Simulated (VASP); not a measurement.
The system is HCl (a cell with a defect).

```
CELL_PARAMETERS angstrom
-2.69186 2.68920 5.38211
2.68686 -2.68888 5.37944
2.68949 2.68917 -0.00117
ATOMIC_POSITIONS crystal
H 0.96581 0.99771 0.05604
H 0.03975 0.46012 0.49327
H 0.46078 0.01448 0.46978
H 0.24307 0.18231 0.95979
Cl 0.48018 0.52836 0.06749
Cl 0.23720 0.68159 0.39987
Cl 0.78093 0.25809 0.48412
Cl 0.73896 0.78169 0.88466
```

The cell was built by a generator and needn't be a form met in nature.

Base run:

- Program: VASP 6.6.1
- Functional: PBE
- Potentials or basis: VASP PAW PBE potentials, release 64 (H, Cl)
- Cutoff: 520 eV
- k mesh: 3 × 3 × 5
- Occupations: fermi-dirac, width 0.3 eV
- Spin: no spin polarisation

Its results: band gap on the k mesh 0.35 eV, direct; pressure -3.0 GPa; largest force 1.922 eV/Å.

Task: The run is repeated on the same cell with these changes: occupations from fermi-dirac, width 0.3 eV to gaussian, width 0.02 eV. What comes out?

Result: Band gap on the k mesh 0.30 eV, indirect (least direct gap 0.33 eV); pressure -3.8 GPa; largest force 2.376 eV/Å.

A k mesh can miss the band edges.

Cost: of two timed runs behind this (PBE single point; inputs of 8 atoms), the shorter took 75 s of wall time and the longer 76 s, on one MPI rank of Intel Xeon Platinum 8375C (Ice Lake). Launch command: `mpirun -np 1 vasp_std > vasp.out`. The hosts were shared with other jobs, which can slow a run.
